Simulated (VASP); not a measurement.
Here is a VASP 6.6.1 calculation.

The input POSCAR:

```
Ag2S
1.0
    0.0000000000      3.0966612346      3.0966612346
    3.0966612346      0.0000000000      3.0966612346
    3.0966612346      3.0966612346      0.0000000000
S Ag
1 2
Direct
    0.0000000000      0.0000000000      0.0000000000
    0.2500000000      0.2500000000      0.2500000000
    0.7500000000      0.7500000000      0.7500000000
```

Contents of INCAR.step1:

```
ALGO = Normal ; EDIFF = 1E-5
ENCUT = 520 ; GGA = PE
ISIF = 2 ; ISMEAR = -1
LASPH = True ; LREAL = False
LWAVE = True ; NBANDS = 21
NELM = 100 ; PREC = Accurate
SIGMA = 0.02
```

INCAR.step2

```
ALGO = Normal ; EDIFF = 1E-6
ENCUT = 520 ; GGA = PE
HFSCREEN = 0.2079 ; ISIF = 2
ISMEAR = -1 ; ISTART = 1
LASPH = True ; LCHARG = True
LELF = True ; LHFCALC = True
LREAL = False ; LVHAR = True
LWAVE = False ; NBANDS = 21
NELM = 100 ; PREC = Accurate
PRECFOCK = Normal ; SIGMA = 0.02
```

File KPOINTS:

```
k-points
0
Gamma
  4 4 4
```

Potentials or basis: VASP PAW PBE potentials, release 64 (S, Ag).

The run is started by

```sh
$ cat potpaw_PBE.64/S/POTCAR potpaw_PBE.64/Ag/POTCAR > POTCAR
$ cp INCAR.step1 INCAR
$ mpirun -np 1 vasp_std > vasp.out
$ cp INCAR.step2 INCAR
$ mpirun -np 1 vasp_std > vasp.out
```

Question: What does it give for the pressure?

Answer: 1.0 GPa.

Question: What does it give for the band gap on the k mesh?

Answer: None (metal or under the smearing width).

Caveat: the k mesh is coarse (spacing up to 0.44 Å⁻¹), so the values aren't converged, least of all with exact exchange; the PAW data sets were made with another functional, which shifts forces and pressure a little.

Run time: the HSE06 single point behind this (3 atoms in its input) took 17 min on one MPI rank of AMD EPYC 9R45 (Zen 5). The host was shared, so the time is rough.
